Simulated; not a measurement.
Computed with DFT PBE, scalar-relativistic, plane waves, PAW. All cells share a 420 eV cutoff and Γ-centred k meshes spaced at most about 0.3 Å⁻¹ (about 0.25 or finer for metals, 2π included). No spin polarisation.

Temperature and zero-point effects are left out.

Task: Which of these relaxed structures of LiSi₂N₂ is the lowest in energy?
A.

```cif
data_structure
_symmetry_space_group_name_H-M 'I4/mmm'
_symmetry_Int_Tables_number 139
_cell_length_a 3.8479
_cell_length_b 3.8479
_cell_length_c 7.9118
_cell_angle_alpha 90.000
_cell_angle_beta 90.000
_cell_angle_gamma 90.000
_cell_volume 117.15
loop_
_atom_site_label
_atom_site_type_symbol
_atom_site_symmetry_multiplicity
_atom_site_Wyckoff_symbol
_atom_site_fract_x
_atom_site_fract_y
_atom_site_fract_z
_atom_site_occupancy
Li1 Li 2 a 0.00000 0.00000 0.00000 1
Si1 Si 4 d 0.00000 0.50000 0.25000 1
N1 N 4 e 0.00000 0.00000 0.25101 1
```

B.

```cif
data_structure
_symmetry_space_group_name_H-M 'Cmmm'
_symmetry_Int_Tables_number 65
_cell_length_a 5.2520
_cell_length_b 7.2097
_cell_length_c 2.6549
_cell_angle_alpha 90.000
_cell_angle_beta 90.000
_cell_angle_gamma 90.000
_cell_volume 100.53
loop_
_atom_site_label
_atom_site_type_symbol
_atom_site_symmetry_multiplicity
_atom_site_Wyckoff_symbol
_atom_site_fract_x
_atom_site_fract_y
_atom_site_fract_z
_atom_site_occupancy
Li1 Li 2 b 0.50000 0.00000 0.00000 1
Si1 Si 4 i 0.50000 0.33276 0.00000 1
N1 N 4 f 0.25000 0.25000 0.50000 1
```

Result: B. The other, A, lies 168 meV/atom higher. Forms: B Cmmm; A I4/mmm. B holds Si–Si pairs (shortest 2.41 Å); in A the shortest Si–Si distance is 2.72 Å, near bonding range too. Both come from invented guesses. The lowest form computed isn't among them: it has space group Pm (No. 6), 12.2 Å³/atom and lies 0.51 eV/atom below the best shown.

In Cmmm, I4/mmm an odd number of electrons in the primitive cell allows no gap without spin; a larger cell or a magnetic state could open one. Cells relaxed within their symmetry can be saddle points. Some types were kept out of the candidates beforehand, so the set may lack a known form.
